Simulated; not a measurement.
**CdI2-type ReSb2**

Method: PBE, scalar-relativistic; no spin polarisation; PAW, 420 eV, 12×12×4 k-mesh, Gaussian smearing of 0.05 eV; PAW files: the program's generated set soft_2.

```cif
data_structure
_symmetry_space_group_name_H-M 'P 1'
_symmetry_Int_Tables_number 1
_cell_length_a 3.2832
_cell_length_b 3.2832
_cell_length_c 8.8616
_cell_angle_alpha 90.000
_cell_angle_beta 90.000
_cell_angle_gamma 120.000
_cell_volume 82.73
loop_
_atom_site_label
_atom_site_type_symbol
_atom_site_fract_x
_atom_site_fract_y
_atom_site_fract_z
_atom_site_occupancy
Re1 Re 0.00000 0.00000 0.00000 1
Sb1 Sb 0.33333 0.66667 0.22598 1
Sb2 Sb 0.66667 0.33333 0.77402 1
```

This is a trial structure made by placing the elements on a prototype's sites, so it needn't be the stable form.

The geometry was relaxed with PBE and stays fixed; the gap of the first row includes a band path, the others are on their meshes. A negative pressure means that the level wants a smaller cell.

| level | k-mesh | gap (eV) | P (GPa) | rough cost (core-min) |
| --- | --- | --- | --- | --- |
| PBE | 12×12×4 | metal | 0.0 | – |

Q: Give the gap and the pressure for PBEsol (12×12×4).

A: Gap zero (metallic), pressure -3.5 GPa; cost about 9 core-seconds.

Q: Give the gap and the pressure for LDA (12×12×4).

A: Gap zero (metallic), pressure -5.4 GPa; cost of the order of 8 core-seconds.

Q: What do the gap and the pressure become under HSE06 (8×8×4)?

A: Gap zero (metallic), pressure -3.6 GPa; cost roughly 3 core-minutes.

Q: And under r²SCAN (12×12×4, 500 eV): gap, pressure?

A: Gap zero (metallic), pressure -1.9 GPa; cost about 24 core-seconds.

Q: And under PBE with spin–orbit coupling (12×12×4): gap, pressure?

A: Gap zero (metallic), pressure 0.1 GPa; cost of the order of 70 core-seconds.

**Reading the ladder.**

The pressures rise from LDA over PBEsol to PBE. The gradient terms favour an uneven density and so weaken the binding; PBEsol's are smaller than PBE's, and LDA has none.

The cell is a metal with an odd number of electrons, and spin polarisation wasn't tried. The structure is built of weakly bound layers, and this functional has no dispersion term, so their spacing and all that hangs on it (volume, the soft elastic constants, low modes, dielectric constants) are poorly given.

The hybrid's mesh is coarser. The hybrid's pressure is less tightly converged. Pressures are a third of the stress tensor's trace; costs are rough, on shared cores (Arm Neoverse V2).
